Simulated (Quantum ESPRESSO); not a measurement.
The system is ReS2.

```
Re S
1.0
     0.00000    2.97198    2.97198
     2.97198    0.00000    2.97198
     2.97198    2.97198    0.00000
Re S
1 2
Cartesian
  0.0000 0.0000 0.0000
  1.4860 1.4860 1.4860
  4.4580 4.4580 4.4580
```

Measurements of this composition are mostly on another form, of space group No. 2.

A run of Quantum ESPRESSO 7.5 on this cell left the log below. Logs are shortened: lines on timing, memory, paths and dates and some standing lists are left out, and cuts for length are marked.

```text
This program is part of the open-source Quantum ESPRESSO suite
     for quantum simulation of materials; please cite
         "P. Giannozzi et al., J. Phys.:Condens. Matter 21 395502 (2009);
         "P. Giannozzi et al., J. Phys.:Condens. Matter 29 465901 (2017);
         "P. Giannozzi et al., J. Chem. Phys. 152 154105 (2020);
     in publications or presentations arising from this work. More details at

     IMPORTANT: XC functional enforced from input :
     Exchange-correlation= REVPBE
                           (   1   4   4   4   0   0   0)
     Any further DFT definition will be discarded
     Please, verify this is what you really want

     Message from routine setup:
[... 7 lines left out ...]
     --------------------
     sticks:   dense  smooth     PW     G-vecs:    dense   smooth      PW
     Sum        1135    1135    337                25101    25101    4015

     Using Slab Decomposition

     bravais-lattice index     =            0
     lattice parameter (alat)  =       7.9426  a.u.
     unit-cell volume          =     354.2957 (a.u.)^3
     number of atoms/cell      =            3
     number of atomic types    =            2
     number of electrons       =        27.00
     number of Kohn-Sham states=           24
     kinetic-energy cutoff     =      65.0000  Ry
     charge density cutoff     =     260.0000  Ry
     scf convergence threshold =      1.2E-07
     mixing beta               =       0.7000
     number of iterations used =           20  plain     mixing
     Exchange-correlation= REVPBE
                           (   1   4   4   4   0   0   0)
     Hubbard projectors: ortho-atomic
     Hubbard parameters of DFT+U (Dudarev formulation) in eV:
     U(Re-5d) =  5.0000

     Internal variables: lda_plus_u =T, lda_plus_u_kind = 0

     Internal variables: orbital_resolved =F, hub_pot_fix =F, apply_U = F

     celldm(1)=   7.942556  celldm(2)=   0.000000  celldm(3)=   0.000000
     celldm(4)=   0.000000  celldm(5)=   0.000000  celldm(6)=   0.000000

     crystal axes: (cart. coord. in units of alat)
[... 287 lines left out ...]

          k = 0.1179 0.1179-0.1179 (  3122 PWs)   bands (ev):
[... 37 lines left out ...]
   -68.9273 -31.0994 -31.0933 -31.0910  -1.8079  -0.6259   5.1583   5.7722
     6.7372   6.7808   7.8079   8.9098   9.6341   9.9193  12.0280  13.9791
    14.1499  17.3902  19.6389  19.8244  21.3693  22.4320  23.6578  24.2341

          k = 0.0000-0.2357 0.2357 (  3128 PWs)   bands (ev):

   -68.9272 -31.0952 -31.0916 -31.0899  -2.5325   0.1164   5.1690   5.4753
     6.5698   7.2312   7.3718   8.5808  10.4771  10.9672  12.7000  13.6046
    14.2398  16.9628  17.9128  19.3769  19.9032  21.8123  23.0325  24.4636

          k = 0.4714 0.0000-0.0000 (  3126 PWs)   bands (ev):
[... 37 lines left out ...]
   -68.9270 -31.0999 -31.0958 -31.0937  -1.1170  -0.9343   4.1817   5.4889
     7.2361   7.4612   7.4854   7.8189   9.0791  11.5143  12.8599  13.0919
    15.0506  16.5837  19.3414  20.1546  21.6544  22.3139  23.6209  25.0664

 ------ SPIN DOWN ----------

          k = 0.0000 0.0000 0.0000 (  3119 PWs)   bands (ev):

   -67.8480 -29.2350 -29.2350 -29.2350  -3.2376   1.2225   6.5581   6.5581
     6.5581  11.4285  11.4285  11.4285  13.9688  13.9688  17.1101  17.1101
    17.1101  17.1380  17.1380  17.1380  17.6933  22.3870  22.3870  23.0061

          k = 0.1179 0.1179-0.1179 (  3122 PWs)   bands (ev):
[... 37 lines left out ...]
   -67.8477 -29.2462 -29.2395 -29.2371  -1.7546  -0.5351   6.5088   7.6233
     7.8541   8.6475   9.5733  10.6232  13.8797  14.7934  14.9457  16.4228
    16.7122  18.4303  20.1744  20.6461  22.0263  22.9804  24.0951  24.3897

          k = 0.0000-0.2357 0.2357 (  3128 PWs)   bands (ev):

   -67.8479 -29.2418 -29.2377 -29.2360  -2.5462   0.2379   6.5568   7.2287
     8.3372   8.9399   9.4951  11.1970  13.8817  15.0468  15.3756  15.4529
    16.7185  18.2884  18.7272  20.2690  20.8778  22.2387  23.4498  24.9213

          k = 0.4714 0.0000-0.0000 (  3126 PWs)   bands (ev):
[... 37 lines left out ...]
   -67.8478 -29.2466 -29.2422 -29.2400  -1.1526  -0.6810   5.1622   6.4310
     7.7788   9.3584  10.2641  12.6261  14.0537  14.8306  15.2030  15.2419
    16.3559  18.4281  19.9896  20.3507  21.8945  22.7942  23.9307  26.0604

     the Fermi energy is    13.1769 ev

!    total energy              =    -215.44564150 Ry
     estimated scf accuracy    <       0.00000011 Ry
     smearing contrib. (-TS)   =      -0.00004910 Ry
     internal energy E=F+TS    =    -215.44559240 Ry

     The total energy is F=E-TS. E is the sum of the following terms:
     one-electron contribution =     -55.89484912 Ry
     hartree contribution      =      39.67177928 Ry
     xc contribution           =     -45.54652976 Ry
     ewald contribution        =    -153.91642452 Ry
     Hubbard energy            =       0.24043171 Ry

     total magnetization       =     2.97 Bohr mag/cell
     absolute magnetization    =     3.73 Bohr mag/cell

     convergence has been achieved in   7 iterations

     Forces acting on atoms (cartesian axes, Ry/au):

     atom    1 type  1   force =     0.00000000    0.00000000    0.00000000
     atom    2 type  2   force =    -0.00000000    0.00000000    0.00000000
     atom    3 type  2   force =     0.00000000   -0.00000000   -0.00000000

     Total force =     0.000000     Total SCF correction =     0.000000

     Computing stress (Cartesian axis) and pressure

          total   stress  (Ry/bohr**3)                   (kbar)     P=      142.91
   0.00097145  -0.00000000  -0.00000000          142.91       -0.00       -0.00
  -0.00000000   0.00097145  -0.00000000           -0.00      142.91       -0.00
  -0.00000000  -0.00000000   0.00097145           -0.00       -0.00      142.91

=------------------------------------------------------------------------------=
   JOB DONE.
=------------------------------------------------------------------------------=
```

Task: What input gives this log?

Result: Single point with revPBE+U, collinear spin, ferromagnetic start. The files as run (others can give the same):

pw.in
```
&CONTROL
  calculation = 'scf'
  prefix = 'pwscf'
  outdir = './tmp'
  pseudo_dir = './pseudo'
  tprnfor = .true.
  tstress = .true.
  disk_io = 'nowf'
/
&SYSTEM
  ibrav = 0
  nat = 3
  ntyp = 2
  ecutwfc = 65
  nbnd = 24
  input_dft = 'revpbe'
  occupations = 'smearing'
  smearing = 'gaussian'
  degauss = 0.00367493
  nspin = 2
  starting_magnetization(1) = 0.2
  starting_magnetization(2) = 0
/
&ELECTRONS
  conv_thr = 1.2d-07
  electron_maxstep = 100
  mixing_beta = 0.7
  mixing_ndim = 20
/
ATOMIC_SPECIES
Re   186.2070 75_Re_15_2.4_2.6_pbe_n_v1.0.upf
S     32.0600 16_S_6_1.8_1.9_pbe_n_v1.0.upf
CELL_PARAMETERS angstrom
   0.0000000000    2.9719838000    2.9719838000
   2.9719838000    0.0000000000    2.9719838000
   2.9719838000    2.9719838000    0.0000000000
ATOMIC_POSITIONS crystal
Re     0.0000000000    0.0000000000    0.0000000000
S      0.2500000000    0.2500000000    0.2500000000
S      0.7500000000    0.7500000000    0.7500000000
K_POINTS automatic
6 6 6 0 0 0
HUBBARD {ortho-atomic}
U Re-5d 5.0
```

Potentials or basis: SPMS 1.0 PBE.
The run is started by
```bash
$ OMP_NUM_THREADS=1 mpirun -n 2 pw.x -nk 2 -in pw.in > pw.out
```

Caveat: the k mesh is coarse; the potentials were made for another functional, which shifts forces and pressure.

The revPBE+U single point behind this (3 atoms in its input) took 36 s on 2 MPI ranks of Intel Xeon Platinum 8259CL (Skylake/Cascade Lake). The host was shared with other jobs, which can slow a run.
